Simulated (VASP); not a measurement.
BeH2O2:

```xyz
20
Lattice="4.5356 0.0000 0.0000 0.0000 4.6317 0.0000 0.0000 0.0000 7.0379" Properties=species:S:1:pos:R:3 pbc="T T T"
Be    0.1936    3.2064    4.4060
Be    2.0742    1.4253    0.8871
Be    2.4614    3.7411    2.6319
Be    4.3420    0.8906    6.1508
H     1.2530    0.4143    4.0731
H     1.0148    4.2174    0.5541
H     3.5208    1.9016    2.9648
H     3.2826    2.7301    6.4838
H     1.5995    1.9025    5.5232
H     0.6683    2.7292    2.0042
H     3.8673    0.4133    1.5147
H     2.9361    4.2184    5.0337
O     0.7770    0.5307    0.3983
O     1.4908    4.1010    3.9173
O     3.0448    1.7852    6.6396
O     3.7586    2.8465    3.1206
O     0.7062    1.8241    5.1077
O     1.5616    2.8076    1.5887
O     2.9740    0.4918    1.9302
O     3.8294    4.1399    5.4492
```

The cell comes from a database or a generator and needn't be the stable form of this composition.

Base run:

```yaml
Program: VASP 6.6.1
Functional: PBEsol
Potentials_or_basis: VASP PAW PBE potentials, release 64 (Be, H, O)
Cutoff: 520 eV
k_mesh: 5 × 5 × 3
Occupations: fermi-dirac, width 0.02 eV
Spin: no spin polarisation
```

Its results: band gap on the k mesh 5.55 eV, direct; pressure -1.5 GPa; largest force 0.365 eV/Å.

Task: The run is repeated on the same cell with these changes: functional from PBEsol to r2SCAN; further incar settings from LREAL = Auto; ALGO = Fast; EDIFF = 1e-08; NBANDS = 48 to LREAL = Auto; ALGO = Normal; EDIFF = 1e-08; NBANDS = 48. What comes out?

Result: Band gap on the k mesh 6.21 eV, direct; pressure -3.1 GPa; largest force 0.288 eV/Å.

Caveats: the PAW data sets were made with another functional, which shifts forces and pressure a little; an odd mesh through Γ misses points on the zone boundary, where band edges often lie.

Of two timed runs behind this (inputs of 20 atoms), the shorter took 2.6 min of wall time and the longer 7.5 min, on one MPI rank of AMD EPYC 9R14 (Zen 4). Launch command: `mpirun -np 1 vasp_std > vasp.out`. The hosts were shared with other jobs.
